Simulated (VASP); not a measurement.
## MgI2: single point with PBE+D3(BJ)

MgI2, a slab with vacuum:

```xyz
3
Lattice="4.0390 0.0000 0.0000 -2.0195 3.4979 0.0000 0.0000 0.0000 32.0000" Properties=species:S:1:pos:R:3 pbc="T T T"
Mg    0.0000    0.0000   16.0000
I     0.0000    2.3319   17.8437
I     0.0000    2.3319   14.1563
```

The cell was built by a generator and needn't be a form met in nature.

- Program: VASP 6.6.1
- Task: single point
- Functional: PBE
- Dispersion: D3(BJ)
- Potentials or basis: VASP PAW PBE potentials, release 64 (Mg, I)
- Cutoff: 520 eV
- k mesh: 6 × 6 × 1
- Occupations: gaussian, width 0.02 eV
- Spin: no spin polarisation

```
Largest force              : 0.007 eV/Å
Band gap on the k mesh     : 2.90 eV, indirect (least direct gap 3.10 eV)
Dispersion energy per atom : -0.235 eV
```

Forces on the atoms (eV/Å):
```
Mg   0.000  0.000  0.000
I    0.000  0.000 -0.007
I    0.000  0.000  0.007
```

Levels at points of the mesh, in eV from the valence-band top:
```csv
k point,band 6,band 7,band 8,band 9,band 10,band 11
"(0.00, 0.00, 0.00)",-0.45,0.00,0.00,3.10,5.13,5.44
"(0.50, 0.00, 0.00)",-1.28,-0.74,-0.54,2.90,3.69,5.43
```

It took 92 s on 1 thread of Intel(R) Xeon(R) Platinum 8488C (Sapphire Rapids), with other jobs on the host, peak memory 0.48 GiB.

Caveat: spin-orbit coupling is left out, which moves the levels of the heavy elements.
